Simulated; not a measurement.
## Computed properties of Al3InN4 (ordering on zincblende)

All numbers come from an electronic-structure code. These are computed values for a non-magnetic cell that may be hypothetical; none is a measurement.

Structure: Al3InN4 as one 8-atom ordering (Pmm2) on the zincblende lattice, at its r2SCAN minimum. Space group Pmm2 (No. 25), orthorhombic; conventional cell a = 3.183 Å, b = 6.429 Å, c = 4.512 Å, 11.54 Å³ an atom. Around Al lie 4 N at 1.89–1.93 Å; around N lie 3 Al at 1.88–1.90 Å and 1 In at 2.14 Å; around Al lie 4 N at 1.88–1.93 Å; around N lie 4 Al at 1.93 Å; around In lie 4 N at 2.12–2.14 Å; around N lie 2 Al at 1.89 Å and 2 In at 2.12 Å.

```cif
data_structure
_symmetry_space_group_name_H-M 'Pmm2'
_symmetry_Int_Tables_number 25
_cell_length_a 3.1831
_cell_length_b 6.4291
_cell_length_c 4.5118
_cell_angle_alpha 90.000
_cell_angle_beta 90.000
_cell_angle_gamma 90.000
_cell_volume 92.33
loop_
_atom_site_label
_atom_site_type_symbol
_atom_site_symmetry_multiplicity
_atom_site_Wyckoff_symbol
_atom_site_fract_x
_atom_site_fract_y
_atom_site_fract_z
_atom_site_occupancy
Al1 Al 2 g 0.00000 0.76190 0.99950 1
N1 N 2 h 0.50000 0.77467 0.23068 1
Al2 Al 1 c 0.50000 0.00000 0.49633 1
N2 N 1 a 0.00000 0.00000 0.73781 1
In1 In 1 d 0.50000 0.50000 0.49674 1
N3 N 1 b 0.00000 0.50000 0.80878 1
```

Relaxed lattice by functional, symmetry kept:
```csv
functional,k mesh,a (Å),b (Å),c (Å),volume (Å³/atom)
PBE,8×4×6,3.210,6.478,4.548,11.82
r2SCAN,8×4×6,3.183,6.429,4.512,11.54
```

Band edges at fixed r2SCAN geometry:
```
  level  k mesh  gap (eV)      kind  edges  least direct gap (eV)        rough cost
    PBE   8×4×6      1.99  indirect  Y → Γ                   2.07   27 core-seconds
PBE+SOC   8×4×6      1.99  indirect  Y → Γ                   2.07  120 core-seconds
 r2SCAN   8×4×6      2.44  indirect  Y → Γ                   2.52   40 core-seconds
```
PBE: smearing of 0.02 eV; the others have fixed occupations.
Wave cutoffs: 420 eV, 500 eV (r2SCAN). Run but not listed, since they were read on a mesh alone, on too coarse a mesh, or into states of the vacuum: HSE06, PBE0.
Costs come from shared machines and give only the order; PBE's includes the band path. The runs had 4 threads of Arm Neoverse V2, with other jobs on the host.

r2SCAN gives an indirect gap of 2.44 eV, from Y to Γ; the least direct gap is 2.52 eV at Γ. Spin-orbit coupling changes the PBE gap by 0.00 eV, to 1.99 eV.

For gaps to 0.1 eV, spin-orbit coupling (up to 0.01 eV here) can be left out. All these functionals give a gap of the same kind, indirect.

r2SCAN (ground state on 6×4×6): ε∞: 4.81, 4.99 and 4.90 along x, y and z. Born charges, averaged over directions: Al +2.59, N -2.63 to -2.58, In +2.67 e.

Only the levels marked +SOC include spin-orbit coupling.
